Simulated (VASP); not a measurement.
Write the native input for VASP 6.6.1 that does the following.

```
Task                   : single point
Functional             : PBE
Potentials or basis    : VASP PAW PBE potentials, release 64 (Zn, O)
Cutoff                 : 520 eV
k mesh                 : 4 × 3 × 3
Occupations            : gaussian, width 0.01 eV
Spin                   : no spin polarisation
Dipole correction      : no
Further INCAR settings : ALGO = Normal; EDIFF = 1e-07; NBANDS = 46
```

The structure of ZnO lies in POSCAR:

```
ZnO
1.0
    3.2500000000      0.0000000000      0.0000000000
    0.0000000000      5.2100000000      0.0000000000
    0.0000000000      0.0000000000      5.5755630011
Zn O
4 4
Direct
    0.0000000000      0.0002357421      0.0005292306
    0.5000000000      0.5002357421      0.1661374361
    0.5000000000      0.0002357421      0.5005292306
    0.0000000000      0.5002357421      0.6661374361
    0.0000000000      0.3797642579      0.0010995040
    0.5000000000      0.8797642579      0.1655671627
    0.5000000000      0.3797642579      0.5010995040
    0.0000000000      0.8797642579      0.6655671627
```

The cell was built by a generator and needn't be a form met in nature.

The input as run:

INCAR

```
SYSTEM = ZnO
PREC     = Accurate       ! precision mode
ENCUT    = 520            ! plane-wave cutoff, eV
EDIFF    = 1E-7           ! SCF threshold, eV
ISMEAR   = 0              ! smearing method
SIGMA    = 0.01           ! smearing width, eV
LREAL    = .FALSE.        ! projectors in reciprocal space
LASPH    = .TRUE.         ! aspherical terms in the spheres
NELM     = 100            ! most SCF steps
ALGO     = Normal         ! electronic algorithm
ISIF     = 2              ! what is computed and relaxed
LWAVE    = .FALSE.        ! write WAVECAR
LCHARG   = .FALSE.        ! write CHGCAR
GGA      = PE             ! functional
NBANDS   = 46             ! bands
```

KPOINTS

```
regular mesh
0
G
  4 3 3
  0 0 0
```

Potentials or basis: VASP PAW PBE potentials, release 64 (Zn, O).

Command:

```bash
$ cat potpaw_PBE.64/Zn/POTCAR potpaw_PBE.64/O/POTCAR > POTCAR
$ mpirun -np 1 vasp_std > vasp.out
```

Results of the run:

```json
{
  "Pressure": "7.2 GPa",
  "Band gap on the k mesh": "0.78 eV"
}
```

Caveat: the k mesh is coarse (spacing up to 0.48 Å⁻¹), so the values aren't converged.

Run time: 24 s on 1 thread of Intel(R) Xeon(R) 6975P-C (Granite Rapids), on a shared host, peak memory 0.2 GiB.
